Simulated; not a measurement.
**WO₃ — coordination and ¹⁷O quadrupole coupling**

Cell: a structure deposited in the COD whose atoms were relaxed with PBE, the cell held.

```cif
data_WO3
_symmetry_space_group_name_H-M 'P4/ncc:1'
_symmetry_Int_Tables_number 130
_cell_length_a 5.2885
_cell_length_b 5.2885
_cell_length_c 7.8626
_cell_angle_alpha 90.000
_cell_angle_beta 90.000
_cell_angle_gamma 90.000
loop_
_atom_site_label
_atom_site_type_symbol
_atom_site_symmetry_multiplicity
_atom_site_Wyckoff_symbol
_atom_site_fract_x
_atom_site_fract_y
_atom_site_fract_z
W W 4 c 0.5000 0.0000 0.2818
O5 O 8 f 0.2117 0.7883 0.2500
O13 O 4 c 0.5000 0.0000 0.0056
```

One atom of each set is listed.

The numbers come from a DFT calculation (r2SCAN, plane waves and PAW, scalar-relativistic, 500 eV cutoff, Γ-centred 5×5×3 k-points, Fermi–Dirac smearing 0.02 eV).

Q(¹⁷O) = -25.58 mb.

(1) Order the O environments from the weakest to the strongest quadrupole coupling.
A. O5: 2 W at 1.91 Å, angle 163°
B. O13: 2 W at 1.76–2.17 Å, angle 180°

Results:

(1) B (1.19 MHz, η = 0.00), A (3.05 MHz, η = 0.38).

An axis of threefold or higher order runs through O13, so V_zz lies along it and η is zero. At O5 V_zz points along the line of its two bonds (within 12°).

The largest force is 0.5 eV/Å, so the atoms aren't at the calculated equilibrium and relaxing them would move these values. Without spin–orbit coupling the gradients at and beside W can be off by some per cent, at some sites by more.

The run behind this (16 atoms in its input) needed 15 s on 4 threads of Intel Xeon Platinum 8259CL (Skylake/Cascade Lake), with a peak memory of 1.3 GiB. The command was `dft run input.yaml --threads 4 --pin off --max-ram 8192MiB --backend cpu --events-out ev --progress --plain --runs-dir out`. The host was shared with other jobs. The program was a development build.
